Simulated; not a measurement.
An input:

```yaml
crystal:
  lattice:
    - [5.971946017, 0.0, 0.0]
    - [0.0, 5.971946017, 0.0]
    - [0.0, 0.0, 5.971946017]
  atoms:
    - { symbol: Sc, position: [1.0, 1.0, 1.0] }
    - { symbol: Sc, position: [0.5, 0.5, 0.5] }
    - { symbol: Sc, position: [0.25, 1.0, 0.5] }
    - { symbol: Sc, position: [0.75, 1.0, 0.5] }
    - { symbol: Sc, position: [0.5, 0.25, 1.0] }
    - { symbol: Sc, position: [0.5, 0.75, 1.0] }
    - { symbol: Sc, position: [0.0, 0.5, 0.25] }
    - { symbol: Sc, position: [0.0, 0.5, 0.75] }
hamiltonian:
  xc: rpbe
  pseudopotentials:
    kind: paw
    paw:
      Sc: "pseudopotentials/Sc.paw"
basis:
  ecutwfc: 420
  fft_grid_basis: typed
kpoints:
  mp_grid: { grid: [6, 6, 6], shift: [0, 0, 0] }
magnetization:
  spin_polarized: false
scf:
  occupations: { method: fermi_dirac, width: 0.1 }
output:
  write_density: true
  write_potential: true
  elf: true
  volumetric_format: npy
```

Terminal output

```
Engine: dft, x86_64-unknown-linux-gnu
Pseudopotentials: kind: paw
Pseudopotential: Sc, paw, valence charge 11, recommended cutoff 420 eV (normal) 
Functional definition: RPBE
  parameter kappa = 0.804
  parameter beta = 0.06672455060314922
  exchange = rpbe_x(kappa = kappa, mu = beta*pi^2/3)
  correlation = pbe_c(beta = beta)
Crystal: 8 atoms, lattice volume = 212.984 Å³
Basis set: ecut = 420 eV, 4139 PW (Γ)
Bands: 53, of which v1, the nominal top of the filled ones, is band 44 counted from 1 (43 counted from 0)
Symmetry: 48 space group operations
Space group: Pm-3n (ITA 223), of the structure as read, at distance tolerance 6.0e-5 Å
k-points: 20 of 216
Non-local potential: Sc, projectors of the file, l = 0: 3, l = 1: 2, l = 2: 3, l = 3: 1
PAW form: soft (Blöchl's): semilocal exchange-correlation on the pseudo side does not see the compensation charge
PAW frozen core: Sc, regenerated for the run's functional, and the local potential with it (the file was generated under x = pbe(κ = 0.804, μ = 0.2195149727645171), c = pbe(β = 0.06672455060314922))
PAW one-centre angular grid: Sc, 590 points (default); XC on 64 Gauss nodes
Initial density: superposition of atomic densities (neutral atoms: chi_scale 0, normalization atom), corrected by the library's trained network
Initial wavefunctions: pseudopotential atomic-orbital guess
Functional: x = rpbe, c = pbe(β = 0.06672455060314922)
SCF iter   1: F=—  HF=-17119.834673 eV  |F-HF|=—  |Δ(HF+E_count)|=         —  Δρ=5.01e-3  dr2=7.25e-2  ethr=1.77e-3  ⟨swp⟩=6.9  Hψ=9268  notcnv=0
automatic band count: the SCF goes on with 62 bands, as 53 were too few: the levels above may hold too much charge
SCF iter   2: F=—  HF=-17119.838944 eV  |F-HF|=—  |Δ(HF+E_count)|=   4.27e-3  Δρ=2.65e-3  dr2=1.81e-2  ethr=8.23e-5  ⟨swp⟩=1.2  Hψ=1450  notcnv=0
SCF iter   3: F=—  HF=-17119.839866 eV  |F-HF|=—  |Δ(HF+E_count)|=   9.22e-4  Δρ=5.87e-4  dr2=7.95e-4  ethr=2.06e-5  ⟨swp⟩=2.0  Hψ=1409  notcnv=0
SCF iter   4: F=—  HF=-17119.840016 eV  |F-HF|=—  |Δ(HF+E_count)|=   1.50e-4  Δρ=1.16e-4  dr2=2.73e-5  ethr=9.03e-7  ⟨swp⟩=2.0  Hψ=1542  notcnv=0
SCF iter   5: F=—  HF=-17119.840028 eV  |F-HF|=—  |Δ(HF+E_count)|=   1.13e-5  Δρ=2.65e-5  dr2=1.54e-6  ethr=3.11e-8  ⟨swp⟩=2.1  Hψ=1547  notcnv=0
SCF iter   6: F=-17119.840028 eV  HF=-17119.840028 eV  |F-HF|=2.52e-9  |Δ(HF+E_count)|=   3.43e-7  Δρ=6.99e-6  dr2=8.81e-8  ethr=1.14e-10  ⟨swp⟩=4.7  Hψ=3602  notcnv=0
SCF 1 converged in 6 iterations: F = -17119.840028 eV  dr2 = 8.81e-8
SCF converged after 6 iterations
Free energy (F): -17119.840028 eV
Harris-Foulkes:  -17119.840028 eV  (|F-HF|=2.52e-9)
Internal energy: -17119.031388 eV  (E = F + TS)
E sigma→0 (E₀):  -17119.435708 eV
Entropy (-TS):   -0.808640 eV (-101.080 meV/atom)
Fermi energy:    8.621139 eV
--- Per-component energies (eV) ---
  E_band       = -1430.850666
  E_kinetic    = 2076.078258
  E_local      = -7021.944887  (includes V_loc(G=0)·N_el)
  E_nonlocal   = 656.906121
  E_hartree    = 2403.529627
  E_xc         = -831.800360
  E_vxc        = -1025.750489  (∫ρ·V_xc dr)
  E_paw        = -7675.273170  (= ΣΔE_a)
  E_vpaw       = -923.207498  (= ΣTr[D̂ρ^β])
  E_aug_tail   = 0.000083  (compensation charges beyond the density's cutoff)
  E_ewald      = -6726.110276
  E_core_change = -0.416783  (= ΣΔE_core)
  E_smearing   = -0.808640  (= −TS)
  E_closure    = -0.000000  (closes the sum)
  Σ components = -17119.840028   (vs F -17119.840028, Δ=0.00e0)
--- Band table (eV; the first three rows and the last of 20) ---
  k-point 0: bands = ["-41.2497", "-41.2317", "-41.2317", "-41.1813", "-41.1813", "-41.1813", "-41.1260", "-41.1210", "-20.0134", "-20.0134", "-19.9786", "-19.8706", "-19.8706", "-19.8706", "-19.7908", "-19.7908", "-19.7908", "-19.7346", "-19.7346", "-19.7346", "-19.7114", "-19.7114", "-19.7114", "-19.6323", "-19.6323", "-19.6323", "-19.6292", "-19.6292", "-19.6292", "-19.5430", "-19.5430", "-19.5430", "3.5495", "6.8131", "6.8131", "7.0033", "7.7002", "7.7002", "7.7002", "8.1513", "8.1513", "8.1513", "8.3433", "8.3433", "8.3433", "8.5316", "8.5316", "8.5316", "8.7023", "8.8298", "8.8298", "9.1469", "9.7916", "9.7916", "10.1204", "10.1204", "10.1204", "10.9807", "10.9807", "11.0347", "11.0347", "11.0347"]
  k-point 1: bands = ["-41.2475", "-41.2323", "-41.2291", "-41.1851", "-41.1813", "-41.1813", "-41.1258", "-41.1215", "-20.0148", "-20.0021", "-19.9643", "-19.8685", "-19.8685", "-19.8566", "-19.7980", "-19.7980", "-19.7809", "-19.7331", "-19.7295", "-19.7295", "-19.7159", "-19.7159", "-19.7129", "-19.6459", "-19.6356", "-19.6301", "-19.6301", "-19.6262", "-19.6262", "-19.5733", "-19.5435", "-19.5435", "3.6867", "6.3388", "6.9152", "6.9480", "7.6388", "7.6388", "8.0484", "8.0715", "8.0715", "8.2718", "8.2774", "8.3764", "8.4745", "8.4745", "8.6265", "8.6265", "8.7815", "8.8012", "8.9666", "9.0373", "9.7933", "9.8130", "10.0485", "10.0485", "10.2694", "10.6113", "10.9843", "10.9843", "11.0140", "11.0254"]
  k-point 2: bands = ["-41.2427", "-41.2344", "-41.2213", "-41.1954", "-41.1813", "-41.1813", "-41.1251", "-41.1226", "-20.0158", "-20.0043", "-19.8904", "-19.8644", "-19.8644", "-19.8192", "-19.8083", "-19.8083", "-19.7634", "-19.7320", "-19.7320", "-19.7288", "-19.7172", "-19.7157", "-19.7157", "-19.6844", "-19.6531", "-19.6474", "-19.6260", "-19.6260", "-19.6207", "-19.6207", "-19.5446", "-19.5446", "4.0861", "5.5014", "7.0061", "7.1144", "7.5365", "7.5365", "8.0156", "8.0156", "8.0561", "8.3821", "8.4733", "8.5630", "8.5899", "8.5899", "8.6589", "8.8228", "8.8272", "8.8537", "8.8537", "9.0323", "9.8031", "9.9097", "9.9467", "9.9467", "10.3262", "10.5791", "10.7991", "10.7991", "10.9997", "11.0712"]
  k-point 19: bands = ["-41.2087", "-41.2087", "-41.2087", "-41.2087", "-41.2087", "-41.2087", "-41.1261", "-41.1261", "-19.8265", "-19.8265", "-19.8265", "-19.8265", "-19.8265", "-19.8265", "-19.7970", "-19.7970", "-19.7381", "-19.7381", "-19.7381", "-19.7381", "-19.7381", "-19.7381", "-19.7264", "-19.7264", "-19.7264", "-19.7264", "-19.6464", "-19.6464", "-19.6464", "-19.6464", "-19.6464", "-19.6464", "6.5361", "6.5361", "6.5510", "6.5510", "6.5510", "6.5510", "6.5510", "6.5510", "8.6921", "8.6921", "8.6921", "8.6921", "9.0860", "9.0860", "9.0860", "9.0860", "9.0860", "9.0860", "9.2821", "9.2821", "9.2821", "9.2821", "9.2821", "9.2821", "10.9395", "10.9395", "10.9395", "10.9395", "10.9395", "10.9395"]
```

Command:

```sh
dft run input.yaml --threads 4 --pin off --max-ram 8192MiB --backend cpu --events-out ev --progress --plain --runs-dir out
```

On 4 threads of Intel(R) Xeon(R) Platinum 8375C CPU @ 2.90GHz (Ice Lake) (shared host) this took about 6.3 s of wall time and 21 s of CPU time, with 0.75 GiB at the peak.
